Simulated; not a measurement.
CrTe2:

```
Cr Te
1.0
     1.93879    3.35808    0.00000
    -5.81636    3.35808    0.00000
     0.00000    0.00000    6.25533
Cr Te
2 4
Direct
  0.00000 0.00000 0.00000
  0.50000 0.50000 0.00000
  0.50000 0.16667 0.25200
  0.00000 0.66667 0.25200
  0.50000 0.83333 0.74800
  0.00000 0.33333 0.74800
```

The cell was built by a generator and isn't the measured one.

The cell isn't the ideal one: another cell of the same crystal, with 6 atoms.

Base run:

```yaml
Program: an electronic-structure code
Functional: r2SCAN
Potentials_or_basis: built-in PAW
Cutoff: "500 eV (not typed: the program's choice for these potentials)"
k_mesh: 5 × 3 × 3
Occupations: gaussian, width 0.05 eV
Spin: collinear spin, antiferromagnetic start
Starting_moments: "[3.0, -3.0, 0.0, 0.0, 0.0, 0.0] μB"
Hubbard_terms: Cr d U = 6 eV
```

Its results: band gap on the k mesh none (metal or under the smearing width); pressure 4.9 GPa; net moment 0.00 μB per cell; site moments Cr +3.83, -3.83; Te -0.13, +0.13 μB; largest force 0.768 eV/Å.

Problem. The run is repeated on the same cell with these changes: functional from r2SCAN to LDA; cutoff from 500 eV (not typed: the program's choice for these potentials) to 420 eV (not typed: the program's choice for these potentials); hubbard terms from Cr d U = 6 eV to Cr d U = 8 eV. What comes out?

Solution. Band gap on the k mesh none (metal or under the smearing width); pressure 1.8 GPa; net moment 0.00 μB per cell; site moments Cr +3.90, -3.90; Te -0.08, +0.08 μB; largest force 0.844 eV/Å.

Several settings changed at once, so the effect can't be laid on one alone.

Caveats: the magnetic or orbital state may not be the lowest; the PAW data sets come from PBE, with cores solved anew for the run's functional, which leaves a small shift of forces and pressure; the U is typed as a test and isn't derived for this compound.

Wall times with 6 atoms in the input: LDA+U single point, 14 s; r2SCAN+U single point, 26 s. They ran on 2 threads of Arm Neoverse V2. Launch command: `dft run input.yaml --threads 2 --pin off --max-ram 5632MiB --backend cpu --events-out ev --progress --plain --runs-dir out`. The times give a sense of scale, and aren't a controlled comparison. The hosts were shared, and the program was a development build.
